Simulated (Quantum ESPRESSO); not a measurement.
Runs of Quantum ESPRESSO 7.5 on Si3S. Symmetry: P-6m2, No. 187, hexagonal system. The conventional cell has a = 2.945 Å, b = 2.945 Å, c = 7.459 Å, α = 90.00°, β = 90.00°, γ = 120.00°. Si (site symmetry 3m) has 3 S at 2.26 Å as nearest neighbours. Si (site symmetry -6m2) has 12 Si at 2.82 to 2.94 Å as nearest neighbours. S (site symmetry -6m2) is surrounded by 6 Si at 2.26 Å. The cell was built by a generator and needn't be a form met in nature.

```tsv
task	level	potentials or basis	cell	k mesh	cutoff (eV)	iterations	form of the LDA correlation	q mesh	mesh quality	gap on the mesh (eV)	pressure (GPa)	largest force (eV/Å)
phonons	PBE	PseudoDojo 0.4.1 SR PBE standard	relaxed	6 × 6 × 2, shifted	707	-	-	-	coarse	none	0.0	-
energy-loss spectrum	PBE	PseudoDojo 0.4.1 SR PBE standard	as given	5 × 5 × 2	707	300	-	-	coarse	none	18.2	4.13
phonons	PBEsol	GBRV 1.5 PBEsol	as given	8 × 8 × 4, shifted	612	-	-	-	not flagged	none	15.4	(a)
phonon dispersion	LDA	PseudoDojo 0.4.1 SR LDA standard	relaxed	4 × 4 × 2, shifted	735	-	PW92	2 × 2 × 2	coarse	none	0.0	-
phonon dispersion	PBEsol	PseudoDojo 0.4.1 SR PBEsol standard	relaxed	4 × 4 × 2, shifted	707	-	-	2 × 2 × 2	coarse	none	0.0	-
phonons	vdW-DF-cx	PseudoDojo 0.4.1 SR PBE standard	relaxed	6 × 6 × 2, shifted	707	-	-	-	coarse	none	0.0	-
phonons	BLYP	PseudoDojo 0.4.1 SR PBE standard	relaxed	6 × 6 × 2, shifted	707	-	-	-	coarse	none	0.1	-
phonons	WC	PseudoDojo 0.4.1 SR PBE standard	relaxed	6 × 6 × 2, shifted	707	-	-	-	coarse	none	0.0	-
phonons	PBEsol	PseudoDojo 0.4.1 SR PBEsol standard	relaxed	6 × 6 × 2, shifted	707	-	-	-	coarse	none	0.0	-
phonon dispersion	PBE	PseudoDojo 0.4.1 SR PBE standard	relaxed	4 × 4 × 2, shifted	707	-	-	2 × 2 × 2	coarse	none	0.0	-
phonons	LDA	PseudoDojo 0.4.1 SR LDA standard	relaxed	6 × 6 × 2, shifted	735	-	PW92	-	coarse	none	0.0	-
```

Alike in all rows: no spin polarisation; smearing fermi-dirac 0.05 eV.

Question: Fill in the values left out.

Answer: (a) 3.89.

Caveats: some runs use coarse meshes; the mesh is thin for the phonons of a metal (some runs); some modes are imaginary (some runs); the layers were relaxed without a dispersion term, so their spacing and the soft interlayer modes are unreliable (some runs); the potentials were made for another functional, which shifts forces and pressure (some runs); forces of over 1 eV/Å show positions far from the minimum, so gaps and moduli don't describe the material at rest (some runs); the atoms weren't relaxed first, which shifts the frequencies (some runs).

A k mesh can miss the band edges.

A gap of «none» marks a metal or a gap under the smearing width.

Not every run made on this cell is shown here.

Timing: 11 timed runs behind this took 69 s to 45 min of wall time each (median 2.8 min), on 1 to 4 threads or MPI ranks of various AMD EPYC, Arm Neoverse and Intel Xeon processors. For example: LDA phonon run, 73 s on 4 MPI ranks; WC phonon run, 99 s on one thread; BLYP phonon run, 2 min on one thread; PBE phonon run, 2.1 min on one thread; vdW-DF-cx phonon run, 6.3 min on one thread; PBEsol phonon run (2 runs), 69 s to 45 min each on 1 to 4 threads or MPI ranks. The times give a sense of scale, and aren't a controlled comparison. The hosts were shared, so the times are rough.
